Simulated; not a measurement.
Input

```yaml
crystal:
  lattice:
    - [0.0, 2.412286903, 2.412286903]
    - [2.412286903, 0.0, 2.412286903]
    - [2.412286903, 2.412286903, 0.0]
  atoms:
    - { symbol: Co, position: [0.125, 0.125, 0.125], spin: -1.917 }
    - { symbol: Co, position: [0.875, 0.875, 0.875], spin: -1.917 }
hamiltonian:
  xc: r2scan
  pseudopotentials:
    kind: paw
    paw:
      Co: "pseudopotentials/Co.paw"
basis:
  ecutwfc: 500
  fft_grid_basis: typed
kpoints:
  mp_grid: { grid: [12, 12, 12], shift: [0, 0, 0] }
magnetization:
  spin_polarized: true
scf:
  occupations: { method: fermi_dirac, width: 0.05 }
  lower_state_search: "off"
output:
  stress: true
```

Terminal output

```
Engine: dft, x86_64-unknown-linux-gnu
Pseudopotentials: kind: paw
Pseudopotential: Co, paw, valence charge 17, recommended cutoff 500 eV (meta_gga) 
Functional definition: r2SCAN
  parameter k0 = 0.174
  parameter k1 = 0.065
  parameter a1 = 4.9479
  exchange = r2scan_x(k0 = k0, k1 = k1, a1 = a1)
  correlation = r2scan_c
Crystal: 2 atoms, lattice volume = 28.075 Å³
Basis set: ecut = 500 eV, 725 PW (Γ), exchange–correlation on 100×100×100 points (64 copies of the dense FFT grid, shifted against one another)
Bands: 23, of which v1, the nominal top of the filled ones, is band 17 counted from 1 (16 counted from 0)
Symmetry: 48 space group operations
Space group: Fd-3m (ITA 227), of the structure as read, at distance tolerance 3.0e-5 Å
Magnetic group: BNS 227.128 (UNI 1630), of the structure as read, at distance tolerance 3.0e-5 Å
k-points: 72 of 1728
Non-local potential: Co, projectors of the file, l = 0: 3, l = 1: 2, l = 2: 3, l = 3: 1
PAW form: soft (Blöchl's): semilocal exchange-correlation on the pseudo side does not see the compensation charge
PAW frozen core: Co, regenerated for the run's functional (the file was generated under x = pbe(κ = 0.804, μ = 0.2195149727645171), c = pbe(β = 0.06672455060314922))
PAW one-centre angular grid: Co, 590 points (default); XC on 160 Gauss nodes
Initial density: superposition of atomic densities (chi_scale 0.1, normalization cell)
Starting moments: Σ|m| = 3.834 μB on 2 of 2 sites
Initial wavefunctions: pseudopotential atomic-orbital guess
Functional: x = r2scan, c = r2scan; τ floored in thin density (d = 2e-4 eV/Å³)
SCF iter   1: F=-10259.174680 eV  HF=-10259.859898 eV  |F-HF|=6.85e-1  |Δ(HF+E_count)|=         —  Δρ=6.11e-2 (↑3.44e-2 ↓6.11e-2)  dr2=1.74e0  dr2_τ=9.27e-2  dr2_m=1.75e-1  M=-3.419 μB ∫|m|=3.446 μB  β_m=1.00  ethr=3.10e-3  ⟨swp⟩=5.5  Hψ=13499  notcnv=0
spin=Collinear: Kerker preconditioning applied to the charge; magnetization (m = ρ↑ − ρ↓) channel mixes plain (no charge-response kernel on spin).
SCF iter   2: F=-10259.991055 eV  HF=-10259.977378 eV  |F-HF|=1.37e-2  |Δ(HF+E_count)|=   1.17e-1  Δρ=2.93e-2 (↑1.81e-2 ↓2.93e-2)  dr2=5.22e-1  dr2_τ=7.00e-3  dr2_m=5.25e-2  M=-3.429 μB ∫|m|=3.615 μB  β_m=1.00  ethr=3.10e-3  ⟨swp⟩=2.7  Hψ=7063  notcnv=0  defer=88  κ⁻¹=1.0e0(r=1)
SCF iter   3: F=-10260.116578 eV  HF=-10260.009204 eV  |F-HF|=1.07e-1  |Δ(HF+E_count)|=   3.18e-2  Δρ=1.38e-2 (↑1.38e-2 ↓1.31e-2)  dr2=1.83e-1  dr2_τ=1.09e-3  dr2_m=7.90e-3  M=-3.454 μB ∫|m|=3.702 μB  β_m=1.00  ethr=1.54e-3  ⟨swp⟩=2.2  Hψ=5075  notcnv=0  defer=91  κ⁻¹=1.5e-2(r=2)
SCF iter   4: F=-10260.149624 eV  HF=-10260.036913 eV  |F-HF|=1.13e-1  |Δ(HF+E_count)|=   2.77e-2  Δρ=7.74e-3 (↑7.74e-3 ↓3.97e-3)  dr2=1.15e-2  dr2_τ=3.86e-4  dr2_m=4.26e-3  M=-3.482 μB ∫|m|=3.768 μB  β_m=1.00  ethr=5.38e-4  ⟨swp⟩=3.7  Hψ=7237  notcnv=0  defer=92  κ⁻¹=3.0e-5(r=3)
...
SCF iter  12: F=-10260.166486 eV  HF=-10260.166480 eV  |F-HF|=6.17e-6  |Δ(HF+E_count)|=   2.57e-5  Δρ=1.45e-4 (↑1.45e-4 ↓8.96e-5)  dr2=6.85e-6  dr2_τ=8.61e-8  dr2_m=3.43e-7  M=-3.551 μB ∫|m|=3.905 μB  β_m=1.20  ethr=2.63e-8  ⟨swp⟩=2.0  Hψ=5709  notcnv=0  defer=92  κ⁻¹=4.5e-4(r=5)
SCF iter  13: F=-10260.166488 eV  HF=-10260.166488 eV  |F-HF|=2.72e-7  |Δ(HF+E_count)|=   8.07e-6  Δρ=1.02e-4 (↑5.06e-5 ↓1.02e-4)  dr2=4.99e-6  dr2_τ=2.20e-8  dr2_m=3.53e-7  M=-3.553 μB ∫|m|=3.907 μB  β_m=1.20  ethr=2.01e-8  ⟨swp⟩=2.0  Hψ=4965  notcnv=0  defer=92  κ⁻¹=4.4e-4(r=6)
SCF iter  14: F=-10260.166484 eV  HF=-10260.166446 eV  |F-HF|=3.80e-5  |Δ(HF+E_count)|=   4.25e-5  Δρ=8.92e-5 (↑5.36e-5 ↓8.92e-5)  dr2=9.94e-7  dr2_τ=4.73e-8  dr2_m=4.42e-7  M=-3.550 μB ∫|m|=3.903 μB  β_m=1.20  ethr=1.47e-8  ⟨swp⟩=2.0  Hψ=5709  notcnv=0  defer=92  κ⁻¹=2.8e-4(r=7)
SCF iter  15: F=-10260.166490 eV  HF=-10260.166489 eV  |F-HF|=1.76e-7  |Δ(HF+E_count)|=   4.38e-5  Δρ=4.42e-5 (↑4.42e-5 ↓3.50e-5)  dr2=7.16e-7  dr2_τ=6.01e-9  dr2_m=1.36e-8  M=-3.552 μB ∫|m|=3.906 μB  β_m=1.20  ethr=2.92e-9  ⟨swp⟩=2.3  Hψ=6022  notcnv=0  defer=92  κ⁻¹=3.9e-5(r=8)
SCF iter  16: F=-10260.166489 eV  HF=-10260.166487 eV  |F-HF|=2.13e-6  |Δ(HF+E_count)|=   2.31e-6  Δρ=6.92e-5 (↑2.20e-5 ↓6.92e-5)  dr2=3.50e-7  dr2_τ=5.21e-9  dr2_m=5.09e-7  M=-3.552 μB ∫|m|=3.906 μB  β_m=1.20  ethr=2.11e-9  ⟨swp⟩=2.0  Hψ=5685  notcnv=0  defer=92  κ⁻¹=5.0e-5(r=8)
SCF iter  17: F=-10260.166489 eV  HF=-10260.166487 eV  |F-HF|=2.16e-6  |Δ(HF+E_count)|=   1.35e-7  Δρ=2.33e-5 (↑1.44e-5 ↓2.33e-5)  dr2=1.33e-8  dr2_τ=8.36e-10  dr2_m=9.00e-8  M=-3.552 μB ∫|m|=3.906 μB  β_m=1.20  ethr=2.94e-10  ⟨swp⟩=2.7  Hψ=11895  notcnv=0  κ⁻¹=1.2e-5(r=8)
SCF iter  18: F=-10260.166490 eV  HF=-10260.166488 eV  |F-HF|=1.07e-6  |Δ(HF+E_count)|=   1.23e-6  Δρ=1.02e-5 (↑7.49e-6 ↓1.02e-5)  dr2=1.76e-9  dr2_τ=1.91e-10  dr2_m=1.98e-8  M=-3.552 μB ∫|m|=3.906 μB  β_m=1.20  ethr=3.92e-11  ⟨swp⟩=4.0  Hψ=9971  notcnv=0  κ⁻¹=1.5e-5(r=8)
SCF iter  19: F=-10260.166490 eV  HF=-10260.166489 eV  |F-HF|=2.85e-7  |Δ(HF+E_count)|=   8.63e-7  Δρ=4.45e-6 (↑3.33e-6 ↓4.45e-6)  dr2=3.72e-10  dr2_τ=3.44e-11  dr2_m=3.72e-9  M=-3.552 μB ∫|m|=3.906 μB  β_m=1.20  ethr=5.17e-12  ⟨swp⟩=4.0  Hψ=10045  notcnv=0  κ⁻¹=1.5e-5(r=8)
SCF iter  20: F=-10260.166490 eV  HF=-10260.166490 eV  |F-HF|=1.32e-8  |Δ(HF+E_count)|=   3.04e-7  Δρ=1.53e-6 (↑1.38e-6 ↓1.53e-6)  dr2=9.64e-11  dr2_τ=3.78e-12  dr2_m=4.67e-10  M=-3.552 μB ∫|m|=3.906 μB  ethr=1.10e-12  ⟨swp⟩=4.0  Hψ=9871  notcnv=0
SCF 1 converged in 20 iterations: F = -10260.166490 eV  dr2 = 9.64e-11
this state was not tested for a lower state beside it, because the mixer in use, unlike msr1, does not test its closes by its own steps (another_mixer; see scf.mixing.algorithm and scf.lower_state_search)
SCF converged after 20 iterations
Magnetization: -3.5520 μB (15.2240 up, 18.7760 down)
Absolute magnetization: 3.9115 μB (∫|ρ↑−ρ↓|, with the PAW one-centre terms)
Spin contamination: 0.1071 ħ² per cell (⟨S²⟩ above its minimum at these occupations)
Per-site moments (μB) at R_I (Å): [(-1.822296652138712, 0.8617544674259763), (-1.8222966521387114, 0.8617544674259763)]
Free energy (F): -10260.166490 eV
Harris-Foulkes:  -10260.166490 eV  (|F-HF|=1.32e-8)
Internal energy: -10260.153158 eV  (E = F + TS)
E sigma→0 (E₀):  -10260.159824 eV
Entropy (-TS):   -0.013331 eV (-6.666 meV/atom)
Fermi energy:    13.472701 eV
--- Per-component energies (eV) ---
  E_band       = -712.295280
  E_kinetic    = 916.448099
  E_local      = -7073.917671  (includes V_loc(G=0)·N_el)
  E_nonlocal   = 924.474936
  E_hartree    = 2993.475120
  E_xc         = -313.920935
  E_vxc        = -458.260229  (∫ρ·V_xc dr)
  E_paw        = -3059.671148  (= ΣΔE_a)
  E_vpaw       = -1037.639301  (= ΣTr[D̂ρ^β])
  E_aug_tail   = 0.000068  (compensation charges beyond the density's cutoff)
  E_vtau       = 29.648686  (kinetic-family band-sum trace: ∫τ·v_τ [+ j·A + Jᵃ·Aᵃ] dr)
  E_ewald      = -4646.451216
  E_core_change = -0.590412  (= ΣΔE_core)
  E_smearing   = -0.013331  (= −TS)
  E_closure    = 0.000000  (closes the sum)
  Σ components = -10260.166490   (vs F -10260.166490, Δ=0.00e0)
--- Stress (GPa, compression-positive) ---
       18.876315      -0.000000      -0.000000
       -0.000000      18.876315       0.000000
        0.000000       0.000000      18.876315
  P = ⅓ Tr σ = 18.8763 GPa (188.763 kbar)
```

Launched by

```sh
dft run input.yaml --threads 1 --pin off --max-ram 3584MiB --backend cpu --events-out ev --progress --plain --runs-dir out
```

On 1 thread of Intel(R) Xeon(R) Platinum 8259CL CPU @ 2.50GHz (Skylake/Cascade Lake) (shared host) this took about 35 s of wall time and 35 s of CPU time.
